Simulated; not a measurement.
Below is a relaxed structure of Li2Ca3Ru. The cell was found from a structure generator's guess, not taken from experiment.

These are results of an electronic-structure code, DFT PBE, scalar-relativistic, plane waves, PAW, not measurements. Cutoff 420 eV, Γ-centred mesh, Gaussian smearing, collinear spin.

```xyz
6
Lattice="6.5298 0.0000 0.0000 -3.2649 5.6550 0.0000 0.0000 0.0000 4.4012" Properties=species:S:1:pos:R:3 pbc="T T T"
Li    0.0000    3.7700    0.0000
Li    3.2649    1.8850    0.0000
Ca    4.6109    0.0000    2.2006
Ca   -2.3055    3.9932    2.2006
Ca    0.9594    1.6618    2.2006
Ru    0.0000    0.0000    0.0000
```

Formation energies are uncorrected and refer to the elements' standard structures at the same level.

Question: What space group does it have?

Answer: P-62m (No. 189). Conventional cell: a = 6.530 Å, c = 4.401 Å. Li has 6 Ca at 3.19 Å, 3 Ru at 3.77 Å and 3 Li at 3.77 Å; Ca is surrounded by 2 Ru at 2.92 Å, 4 Li at 3.19 Å and 2 Ca at 3.32 Å; Ru has 6 Ca at 2.92 Å.

Question: What is its formation energy per atom?

Answer: +0.29 eV/atom. It can't be a ground state, since the elements alone are lower.

Question: Is it a metal?

Answer: Yes, bands cross the Fermi level on the 6×6×8 mesh.

Question: Which magnetic moments does it keep?

Answer: 0.00 μB per atom net, the space between the atoms included; by site: all under 0.1 μB.

The last run used collinear spin, a 6×6×8 mesh (in the run's order of axes) for its 6-atom cell and Gaussian smearing of 0.10 eV. A structure relaxed within its symmetry needn't be a true minimum. Another cell of Li2Ca3Ru relaxed alike but without spin, in Cmmm, lies 47 meV/atom lower, so this cell isn't the stable form at this level.

Wall times with 6 atoms in the input, where recorded: PBE single point (2 runs), 8.4 to 28 s each; PBE cell relaxation (3 runs), 2 to 6 min each. They ran on one thread of Intel Xeon Platinum 8259CL (Skylake/Cascade Lake). Launch command: `dft run input.yaml --threads 1 --pin off --max-ram 2560MiB --backend cpu --events-out ev --progress --plain --runs-dir out`. This isn't a like-for-like benchmark. The hosts were shared, and the program was a development build.
